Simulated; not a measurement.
## Relaxing Li3C

The calculation used DFT PBE, scalar-relativistic, plane waves, PAW. Cutoff 420 eV, Γ-centred k mesh, Gaussian smearing, collinear spin, first started from parallel moments.

Li3C was placed on the A15 structure type (Pm-3n, No. 223), with C in place of Si, Li in place of Cr, at a guessed volume.

```
Li C
1.0
     4.49867    0.00000    0.00000
     0.00000    4.49867    0.00000
     0.00000    0.00000    4.49867
Li C
6 2
Direct
  0.00000 0.50000 0.25000
  0.00000 0.50000 0.75000
  0.25000 0.00000 0.50000
  0.75000 0.00000 0.50000
  0.50000 0.75000 0.00000
  0.50000 0.25000 0.00000
  0.00000 0.00000 0.00000
  0.50000 0.50000 0.50000
```

Cell and atoms relax at zero pressure; the relaxation can't lower the symmetry of the start. After a coarse first stage the cell is made exact in the group found at 0.06 Å.

Formation energies are uncorrected and refer to the elements' standard structures at the same level.

Task: What does it relax into?

Result: It keeps Pm-3n (No. 223). The result has the A15 structure. Conventional cell: a = 4.236 Å. Li is coordinated by 2 Li at 2.12 Å, 4 C at 2.37 Å and 8 Li at 2.59 Å; C has 12 Li at 2.37 Å.

```xyz
8
Lattice="4.2356 0.0000 0.0000 0.0000 4.2356 0.0000 0.0000 0.0000 4.2356" Properties=species:S:1:pos:R:3 pbc="T T T"
Li    0.0000    2.1178    1.0589
Li    0.0000    2.1178    3.1767
Li    1.0589    0.0000    2.1178
Li    3.1767    0.0000    2.1178
Li    2.1178    3.1767    0.0000
Li    2.1178    1.0589    0.0000
C     0.0000    0.0000    0.0000
C     2.1178    2.1178    2.1178
```

Task: What are its volume, energy, gap and moment?

Result: The volume per atom is 9.50 Å³, the density is 1.43 g/cm³ and the energy over the elements is 0.52 eV/atom. The gap on the 10×10×10 mesh is 0 eV (a metal), the net moment per atom is 0.00 μB and the largest site moment is 0.00 μB.

The final run used a 10×10×10 mesh on its 8-atom cell and 0.10 eV smearing. The k mesh leaves about 4 meV/atom of noise in metals. A later test with randomly moved atoms came back to it.

Cost: 5 runs of about 1.3 core-minutes in all, on Intel Xeon 6975P-C (Granite Rapids) (shared hosts).